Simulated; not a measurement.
All numbers below come from DFT PBE, scalar-relativistic, plane waves, PAW. All cells share a 420 eV cutoff and Γ-centred k meshes spaced at most about 0.3 Å⁻¹ (about 0.25 or finer for metals, 2π included). No spin polarisation.

Temperature and zero-point effects are left out.

Compare these two cells of Li2Hf2O, each relaxed at this level.

A.

```
CELL_PARAMETERS angstrom
3.49731 -3.81341 0.00000
3.49731 3.81341 0.00000
0.00000 0.00000 2.93709
ATOMIC_POSITIONS crystal
Li 0.19739 0.19739 0.50000
Li 0.80261 0.80261 0.50000
Hf 0.72633 0.27367 0.00000
Hf 0.27367 0.72633 0.00000
O 0.00000 0.00000 0.00000
```

B.

```
CELL_PARAMETERS angstrom
2.72478 -5.04985 0.00000
2.72478 5.04985 0.00000
0.00000 0.00000 3.43304
ATOMIC_POSITIONS crystal
Li 0.00000 0.00000 0.00000
Li 0.50000 0.50000 0.00000
Hf 0.20468 0.79532 0.50000
Hf 0.79532 0.20468 0.50000
O 0.00000 0.00000 0.50000
```

Question: Which is lower in energy, and by how much?

Answer: A is lower, by 296 meV/atom. A has space group Cmmm (No. 65), 15.7 Å³/atom and no gap on its mesh; B has space group Cmmm (No. 65), 18.9 Å³/atom and no gap. Counting Hf or Li atoms around O (for each partner element, those within 1.25 times its shortest distance or 1.15 times the sum of covalent radii, where it is the nearest in units of that sum or under 1.3; a plus sign parts groups by distance over the sum of covalent radii), A has O 2+4 and B has O 4. The denser one is the lower, and pressure would at first widen the difference. Both come from invented guesses.

Spin–orbit coupling, which can matter for Hf, is left out. Cells relaxed within their symmetry can be saddle points.
